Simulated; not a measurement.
**Two states of CsCd$_{2}$Au$_{2}$S$_{4}$**

```
CELL_PARAMETERS angstrom
6.61372 -0.01466 -0.01853
3.32251 -7.23978 -0.09089
0.01699 -0.07012 -6.19063
ATOMIC_POSITIONS crystal
Cd 0.80252 0.02470 0.47191
Cd 0.22248 0.99810 0.46316
Au 0.48586 0.01308 0.99118
Au 0.98735 0.00096 0.99860
S 0.60173 0.77544 0.69688
S 0.93027 0.23628 0.73973
S 0.39557 0.19227 0.33071
S 0.10670 0.76949 0.32284
Cs 0.21993 0.51012 0.74694
```

Level: PBE; 420 eV; 3×3×3 (shifted by 0.5, 0, 0.5 steps) mesh; fermi-dirac occupations (width 0.1 eV); the program, fixed geometry. The cell carries a charge of +1 e on a uniform background.

State A: S5 up (collinear spin). State B: no moments (no spin polarisation).

Question: Compare the two self-consistent states.

Answer: State A is lower by 6.0 meV an atom at zero smearing; in free energy at this smearing B lies +2.5 meV an atom from A. So small a gap isn't resolved on this mesh where a state is a metal.

```csv
state,free energy (meV/atom),largest moment in a small sphere (μB),net moment (μB/cell),gap on mesh (eV),pressure (GPa),largest force (eV/Å)
A,0.0,0.45,1.31,metal,n/a,2.46
B,2.5,0.00,0.00,metal,n/a,2.50
```

Origin: a cell with a point defect, so it need not be a known compound. Caveats: the exchange-correlation potential is rough where the density is thin; the k mesh is coarse if the cell is a metal; atoms or cell far from equilibrium; charged cell with a uniform background; many states at the Fermi level without spin polarisation, so a magnetic state may lie lower.

Time and hardware: of two timed runs behind this (inputs of 9 atoms), the shorter took 24 s of wall time and the longer 1.9 min, on 2 threads (processor not recorded). The program was a development build.
